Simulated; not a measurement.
# Migration: Li started in the widest void in zincblende GaAs, 65 atoms, charge +1

These are results of an electronic-structure code, DFT, PBEsol, PAW, plane waves, not measurements.

Command:

```sh
dft run in.yaml --threads 8 --pin off --max-ram 118750MiB --runs-dir r --events-out ev --progress --plain --backend cuda --devices 0, --max-vram 170GiB
```

The input less its lattice and atoms:

```yaml
crystal:
  symmetry: { detect: false }
kpoints:
  mp_grid: { grid: [1, 1, 1], shift: [0.25, 0.25, 0.25] }
hamiltonian:
  xc: pbesol
total_charge: 1
scf:
  occupations: { method: fermi_dirac, width: 0.01 }
neb:
  images: 5
  f_tol: 0.06
  max_iterations: 90
  relax_end_points: true
```

First end, relaxed:

```
Ga As Li
1.0
    11.32000    0.00000    0.00000
     0.00000   11.32000    0.00000
     0.00000    0.00000   11.32000
Ga As Li
32 32 1
Direct
  0.00014 0.99962 0.00036
  0.00004 0.99953 0.49960
  0.00038 0.49977 0.99989
  0.00008 0.49951 0.50003
  0.50024 0.99995 0.99992
  0.50004 0.99960 0.50008
  0.50016 0.49960 0.00430
  0.49997 0.49957 0.49622
  0.24970 0.24925 0.00018
  0.24648 0.24606 0.49637
  0.24681 0.75334 0.00364
  0.24966 0.74982 0.49964
  0.75374 0.24640 0.00367
  0.75022 0.24928 0.49963
  0.75048 0.75011 0.00047
  0.75368 0.75332 0.49675
  0.24960 0.99959 0.24990
  0.25012 0.99962 0.74986
  0.25013 0.49951 0.24999
  0.24625 0.49956 0.74987
  0.75044 0.99970 0.25003
  0.74996 0.99994 0.75016
  0.74998 0.49977 0.25030
  0.75441 0.49966 0.75004
  0.99990 0.24923 0.25000
  0.99999 0.24966 0.74987
  0.00005 0.74999 0.24995
  0.00028 0.74957 0.75019
  0.49989 0.24970 0.25000
  0.49991 0.24586 0.74996
  0.50016 0.74955 0.25030
  0.50003 0.75402 0.74996
  0.12489 0.12457 0.12504
  0.12436 0.12395 0.62545
  0.12464 0.62420 0.12555
  0.12440 0.62519 0.62427
  0.62464 0.12420 0.12560
  0.62557 0.12408 0.62428
  0.62584 0.62542 0.12567
  0.62741 0.62697 0.62247
  0.37419 0.37376 0.12545
  0.37217 0.37173 0.62212
  0.37601 0.87528 0.12563
  0.37416 0.87516 0.62406
  0.87572 0.37558 0.12564
  0.87556 0.37380 0.62412
  0.87518 0.87480 0.12513
  0.87567 0.87530 0.62594
  0.37555 0.12386 0.37428
  0.37428 0.12400 0.87551
  0.37428 0.62514 0.37441
  0.37251 0.62694 0.87735
  0.87508 0.12449 0.37494
  0.87564 0.12414 0.87462
  0.87563 0.62425 0.37454
  0.87568 0.62543 0.87584
  0.12436 0.37510 0.37426
  0.12446 0.37385 0.87547
  0.12492 0.87463 0.37481
  0.12461 0.87521 0.87453
  0.62553 0.37389 0.37440
  0.62746 0.37200 0.87734
  0.62466 0.87520 0.37448
  0.62582 0.87525 0.87578
  0.50132 0.50106 0.75124
```

The last end differs by the jump below and was relaxed too.

Atom 65 (Li) jumps. The converged band:

```csv
image,path length (Å),energy (eV),x of the mover (Å),y (Å),z (Å)
0,0.00,0.000,5.675,5.672,8.504
1,0.43,0.132,5.890,5.445,8.279
2,0.87,0.385,6.132,5.198,8.032
3,1.30,0.502,6.378,4.950,7.784
4,1.72,0.396,6.620,4.707,7.541
5,2.15,0.190,6.860,4.464,7.298
6,2.58,0.092,7.075,4.240,7.074
```

Highest image (3):

```
Ga As Li
1.0
    11.32000    0.00000    0.00000
     0.00000   11.32000    0.00000
     0.00000    0.00000   11.32000
Ga As Li
32 32 1
Direct
  0.00093 0.99902 0.00024
  0.99882 0.00055 0.49996
  0.00196 0.49883 0.00160
  0.00064 0.49968 0.50013
  0.50080 0.99825 0.00128
  0.49990 0.99900 0.49996
  0.50034 0.49954 0.00084
  0.49447 0.50530 0.48931
  0.24789 0.25021 0.00207
  0.24763 0.24497 0.49533
  0.25142 0.74865 0.99900
  0.24789 0.75170 0.50057
  0.75464 0.24526 0.00240
  0.74837 0.25133 0.50169
  0.74952 0.75213 0.00248
  0.75463 0.75204 0.49561
  0.24945 0.99886 0.24922
  0.24882 0.99827 0.74880
  0.24882 0.49845 0.24862
  0.24951 0.49938 0.74973
  0.75009 0.00059 0.25095
  0.74976 0.99937 0.75011
  0.74976 0.49975 0.24973
  0.76203 0.50595 0.75630
  0.99880 0.24960 0.25091
  0.00063 0.24977 0.75004
  0.00092 0.74988 0.24938
  0.00194 0.75124 0.74919
  0.49989 0.24960 0.24936
  0.49446 0.23896 0.75566
  0.50080 0.75093 0.24860
  0.50034 0.75048 0.74990
  0.12363 0.12462 0.12628
  0.12452 0.12422 0.62483
  0.12603 0.62500 0.12455
  0.12509 0.62460 0.62489
  0.62511 0.12429 0.12520
  0.62382 0.12406 0.62572
  0.62519 0.62472 0.12501
  0.62786 0.62885 0.62209
  0.37496 0.37446 0.12483
  0.37034 0.37133 0.62169
  0.37477 0.87412 0.12447
  0.37496 0.87448 0.62481
  0.87523 0.37497 0.12531
  0.87558 0.37555 0.62591
  0.87549 0.87603 0.12640
  0.87523 0.87496 0.62533
  0.37587 0.12282 0.37318
  0.37011 0.12025 0.87962
  0.37011 0.62927 0.37061
  0.37653 0.62318 0.87355
  0.87315 0.12633 0.37670
  0.87666 0.12302 0.87394
  0.87665 0.62358 0.37338
  0.88011 0.63029 0.88065
  0.12452 0.37447 0.37458
  0.12510 0.37453 0.87496
  0.12363 0.87592 0.37497
  0.12603 0.87419 0.87535
  0.62382 0.37536 0.37442
  0.62786 0.37173 0.87920
  0.62511 0.87485 0.37465
  0.62520 0.87465 0.87507
  0.56342 0.43732 0.68766
```

Question: What are the barriers forward and back?

Answer: 0.502 eV forward and 0.410 eV back, at the single k point (¼, ¼, ¼) without its symmetry partners and without charge corrections. The two differ because the ends are different sites or relaxed into different distortions; from the lower end the barrier is the larger one. The one k point singles out an axis, so the ends can be distorted along it and jumps that symmetry makes equal can differ. The highest image climbed; that it is a first-order saddle isn't proved.

Time: 28 s of wall time on one NVIDIA GB200 with 8 processor threads, on a host shared with other runs; peak host memory 3.2 GiB.
